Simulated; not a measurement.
All numbers below come from DFT PBE, scalar-relativistic, plane waves, PAW. All cells share a 420 eV cutoff and Γ-centred k meshes spaced about 0.3 Å⁻¹ or finer (0.25 for metals, 2π included). No spin polarisation in the final relaxations.

Temperature and zero-point effects are left out. All come from trial cells, and lower structures may exist.

**Question.** Which of these relaxed structures of Be3ZnTe4 is the lowest in energy?
A.

```cif
data_structure
_symmetry_space_group_name_H-M 'I-42m'
_symmetry_Int_Tables_number 121
_cell_length_a 5.7969
_cell_length_b 5.7969
_cell_length_c 11.5550
_cell_angle_alpha 90.000
_cell_angle_beta 90.000
_cell_angle_gamma 90.000
_cell_volume 388.30
loop_
_atom_site_label
_atom_site_type_symbol
_atom_site_symmetry_multiplicity
_atom_site_Wyckoff_symbol
_atom_site_fract_x
_atom_site_fract_y
_atom_site_fract_z
_atom_site_occupancy
Be1 Be 4 d 0.50000 0.00000 0.25000 1
Be2 Be 2 b 0.50000 0.50000 0.00000 1
Zn1 Zn 2 a 0.00000 0.00000 0.00000 1
Te1 Te 8 i 0.26410 0.73590 0.13049 1
```

B.

```cif
data_structure
_symmetry_space_group_name_H-M 'Amm2'
_symmetry_Int_Tables_number 38
_cell_length_a 4.0922
_cell_length_b 8.1992
_cell_length_c 11.6196
_cell_angle_alpha 90.000
_cell_angle_beta 90.000
_cell_angle_gamma 90.000
_cell_volume 389.87
loop_
_atom_site_label
_atom_site_type_symbol
_atom_site_symmetry_multiplicity
_atom_site_Wyckoff_symbol
_atom_site_fract_x
_atom_site_fract_y
_atom_site_fract_z
_atom_site_occupancy
Be1 Be 2 a 0.00000 0.50000 0.50007 1
Be2 Be 4 e 0.50000 0.75013 0.24983 1
Zn1 Zn 2 a 0.00000 0.50000 0.00129 1
Te1 Te 2 b 0.50000 0.50000 0.86330 1
Te2 Te 4 d 0.00000 0.23907 0.13034 1
Te3 Te 2 b 0.50000 0.50000 0.37500 1
```

**Answer.** A. It has Be and Zn ordered on zinc blende sites, space group I-42m (No. 121); the next, B, with Be and Zn ordered on zinc blende sites, space group Amm2 (No. 38), lies 12 meV/atom higher. Counting Te atoms around Be and Zn (those within 1.25 times the shortest such distance or 1.15 times the sum of covalent radii), the lowest and the next both have Be 4, Zn 4.

Spin–orbit coupling, which can matter for Te, is left out. With atoms moved at random, I-42m came back. Without a clear test, and held by symmetry: Amm2.

Some structure types and database cells were kept out of the candidates from the start, so a known form may be missing.

Timing: 4 of the runs behind this (PBE cell relaxation; inputs of 8 atoms) took 12 s to 1.9 min of wall time each, on one thread of Intel Xeon 6975P-C (Granite Rapids). Launch command: `dft run input.yaml --threads 1 --pin off --max-ram 2560MiB --backend cpu --events-out ev --progress --plain --runs-dir out`. The hosts were shared, and the program was a development build.
